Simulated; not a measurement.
## SrO: reading a single point

```
Sr O
1.0
    -0.00994    2.63004    2.61498
     2.63534   -0.02515    2.63019
     2.65020    2.66010   -0.04000
Sr O
1 1
Direct
  0.89684 0.06017 0.03771
  0.52215 0.41898 0.46007
```

Level: PBE, no spin polarisation; 420 eV; 6×6×6 (shifted by 0.5, 0, 0 steps) mesh; fermi-dirac occupations (width 0.0206 eV); the program, fixed geometry.

- Formation energy: -2.43 eV an atom against the elements' usual phases (free molecules for gases, crystals otherwise, with no correction for O₂ or N₂), so it is bound against them; other compounds may still compete. Relaxing would lower it.
- Electronic structure: The gap on the k mesh is 3.59 eV; the mesh may miss the band edges, so the true gap of this level can be smaller.
- Charges: Bader charges in e: Sr +1.46, O -1.46. In the mean Sr gives up most and O takes most.
- Stress: The pressure is 5.7 GPa (compression positive), so with the atoms held at these fractions the cell would first expand; the forces are large, so a full relaxation may end otherwise. The principal stresses -4.7, -2.6, 24.3 GPa differ, so its shape would change too.
- Contacts: Sr–O at 2.07 Å: least valence density 0.67 e/Å³ and ELF 0.21 there. These are pseudo-fields; inside the PAW spheres they differ from the all-electron ones.
- Forces: The largest is on O2 (and as large on other atoms): 3.10 eV/Å, components (3.10, 0.02, -0.02). It makes 177° with the line to a nearest neighbour, Sr1 at 2.07 Å, pointing away from it.

Origin: a known structure type with other elements, at an estimated volume, so it need not be a known compound. Caveats: an odd or shifted mesh can miss the band edges, so this level's true gap may be smaller; atoms or cell far from equilibrium.

The run behind this (2 atoms in its input) took 19 s of wall time on one thread (processor not recorded). The program was a development build.
